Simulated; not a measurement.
An input:

```yaml
crystal:
  lattice:
    - [3.9339228341, 0.0, 0.0]
    - [-1.966961417, 3.4068771108, 0.0]
    - [0.0, 0.0, 2.4658759749]
  atoms:
    - { symbol: Mn, position: [1.0, 1.0, 0.0] }
    - { symbol: Mn, position: [0.3333333333, 0.6666666667, 0.5] }
    - { symbol: Mn, position: [0.6666666667, 0.3333333333, 0.5] }
hamiltonian:
  xc: rpbe
  pseudopotentials:
    kind: paw
    paw:
      Mn: "pseudopotentials/Mn.paw"
basis:
  ecutwfc: 420
  fft_grid_basis: typed
kpoints:
  mp_grid: { grid: [10, 10, 14], shift: [0, 0, 0] }
magnetization:
  spin_polarized: false
scf:
  occupations: { method: fermi_dirac, width: 0.1 }
  lower_state_search: "off"
output:
  stress: true
  write_density: true
  write_potential: true
  elf: true
  volumetric_format: npy
```

Terminal output

```
Engine: dft, x86_64-unknown-linux-gnu
Pseudopotentials: kind: paw
Pseudopotential: Mn, paw, valence charge 15, recommended cutoff 420 eV (normal) 
Functional definition: RPBE
  parameter kappa = 0.804
  parameter beta = 0.06672455060314922
  exchange = rpbe_x(kappa = kappa, mu = beta*pi^2/3)
  correlation = pbe_c(beta = beta)
Crystal: 3 atoms, lattice volume = 33.049 Å³
Basis set: ecut = 420 eV, 633 PW (Γ)
Bands: 27, of which v1, the nominal top of the filled ones, is band 23 counted from 1 (22 counted from 0)
Symmetry: 24 space group operations
Space group: P6/mmm (ITA 191), of the structure as read, at distance tolerance 3.2e-5 Å
k-points: 112 of 1400
Non-local potential: Mn, projectors of the file, l = 0: 3, l = 1: 2, l = 2: 3, l = 3: 1
PAW form: soft (Blöchl's): semilocal exchange-correlation on the pseudo side does not see the compensation charge
PAW frozen core: Mn, regenerated for the run's functional, and the local potential with it (the file was generated under x = pbe(κ = 0.804, μ = 0.2195149727645171), c = pbe(β = 0.06672455060314922))
PAW one-centre angular grid: Mn, 590 points (default); XC on 64 Gauss nodes
Initial density: superposition of atomic densities (neutral atoms: chi_scale 0, normalization atom), corrected by the library's trained network
Initial wavefunctions: pseudopotential atomic-orbital guess
Functional: x = rpbe, c = pbe(β = 0.06672455060314922)
SCF iter   1: F=—  HF=-11710.056707 eV  |F-HF|=—  |Δ(HF+E_count)|=         —  Δρ=7.39e-3  dr2=8.23e-3  ethr=1.77e-3  ⟨swp⟩=3.4  Hψ=9420  notcnv=0
SCF iter   2: F=—  HF=-11710.056452 eV  |F-HF|=—  |Δ(HF+E_count)|=   2.55e-4  Δρ=3.27e-3  dr2=1.25e-3  ethr=1.83e-5  ⟨swp⟩=2.0  Hψ=6906  notcnv=0
SCF iter   3: F=—  HF=-11710.056999 eV  |F-HF|=—  |Δ(HF+E_count)|=   5.47e-4  Δρ=1.13e-3  dr2=1.94e-4  ethr=2.78e-6  ⟨swp⟩=2.5  Hψ=4384  notcnv=0
SCF iter   4: F=—  HF=-11710.057022 eV  |F-HF|=—  |Δ(HF+E_count)|=   2.26e-5  Δρ=3.14e-4  dr2=1.98e-5  ethr=4.31e-7  ⟨swp⟩=2.2  Hψ=4587  notcnv=0
SCF iter   5: F=—  HF=-11710.057022 eV  |F-HF|=—  |Δ(HF+E_count)|=   1.16e-8  Δρ=1.02e-4  dr2=2.00e-6  ethr=4.41e-8  ⟨swp⟩=2.0  Hψ=4123  notcnv=0
SCF iter   6: F=-11710.057022 eV  HF=-11710.057022 eV  |F-HF|=2.31e-8  |Δ(HF+E_count)|=   7.09e-8  Δρ=1.60e-5  dr2=5.05e-8  ethr=2.22e-10  ⟨swp⟩=7.2  Hψ=20720  notcnv=0
SCF 1 converged in 6 iterations: F = -11710.057022 eV  dr2 = 5.05e-8
SCF converged after 6 iterations
Free energy (F): -11710.057022 eV
Harris-Foulkes:  -11710.057022 eV  (|F-HF|=2.31e-8)
Internal energy: -11709.940450 eV  (E = F + TS)
E sigma→0 (E₀):  -11709.998736 eV
Entropy (-TS):   -0.116571 eV (-38.857 meV/atom)
Fermi energy:    19.799011 eV
--- Per-component energies (eV) ---
  E_band       = -493.390242
  E_kinetic    = 924.449330
  E_local      = -4788.306287  (includes V_loc(G=0)·N_el)
  E_nonlocal   = 707.617287
  E_hartree    = 1992.919813
  E_xc         = -346.899064
  E_vxc        = -444.008233  (∫ρ·V_xc dr)
  E_paw        = -3903.822458  (= ΣΔE_a)
  E_vpaw       = -879.000589  (= ΣTr[D̂ρ^β])
  E_aug_tail   = -0.000026  (compensation charges beyond the density's cutoff)
  E_ewald      = -6295.749983
  E_core_change = -0.149063  (= ΣΔE_core)
  E_smearing   = -0.116571  (= −TS)
  E_closure    = -0.000000  (closes the sum)
  Σ components = -11710.057022   (vs F -11710.057022, Δ=0.00e0)
--- Stress (GPa, compression-positive) ---
       -0.026930       0.000000       0.000000
        0.000000      -0.026930       0.000000
        0.000000       0.000000      -0.026261
  P = ⅓ Tr σ = -0.0267 GPa (-0.267 kbar)
--- Band table (eV; the first three rows and the last of 112) ---
  k-point 0: bands = ["-59.5851", "-59.3612", "-59.3403", "-28.4453", "-28.4453", "-28.1362", "-28.1362", "-28.0338", "-27.8652", "-27.8173", "-27.7379", "-27.7379", "11.6128", "15.9059", "17.6176", "17.6176", "17.6375", "17.6375", "18.1206", "18.7005", "19.2766", "19.2766", "19.7270", "19.7270", "19.8223", "19.8223", "21.6907"]
  k-point 1: bands = ["-59.5815", "-59.3586", "-59.3385", "-28.4426", "-28.4426", "-28.1298", "-28.1298", "-28.0539", "-27.8848", "-27.8402", "-27.7402", "-27.7402", "11.7570", "16.0047", "17.5101", "17.5101", "17.5614", "17.5614", "18.2793", "18.8052", "19.1683", "19.1683", "19.8179", "19.8179", "19.9092", "19.9092", "21.6518"]
  k-point 2: bands = ["-59.5713", "-59.3516", "-59.3335", "-28.4352", "-28.4352", "-28.1113", "-28.1113", "-28.1100", "-27.9394", "-27.9042", "-27.7474", "-27.7474", "12.1786", "16.2755", "17.2200", "17.2200", "17.3589", "17.3589", "18.7388", "19.0583", "19.0583", "19.1162", "19.7847", "19.7847", "20.2201", "20.2201", "21.5650"]
  k-point 111: bands = ["-59.4232", "-59.3977", "-59.3052", "-28.5714", "-28.4001", "-28.3635", "-28.1750", "-28.1545", "-28.0567", "-27.9332", "-27.9187", "-27.7524", "15.3421", "16.4984", "16.9576", "17.0003", "17.0056", "17.2098", "18.3676", "18.9193", "19.0808", "19.1963", "20.1962", "21.4189", "21.5384", "21.7628", "21.9556"]
```

Command:

```sh
dft run input.yaml --threads 2 --pin off --max-ram 5120MiB --backend cpu --events-out ev --progress --plain --runs-dir out
```

On 2 threads of Intel(R) Xeon(R) 6975P-C (Granite Rapids) (shared host) this took about 1.7 s of wall time and 3.2 s of CPU time.
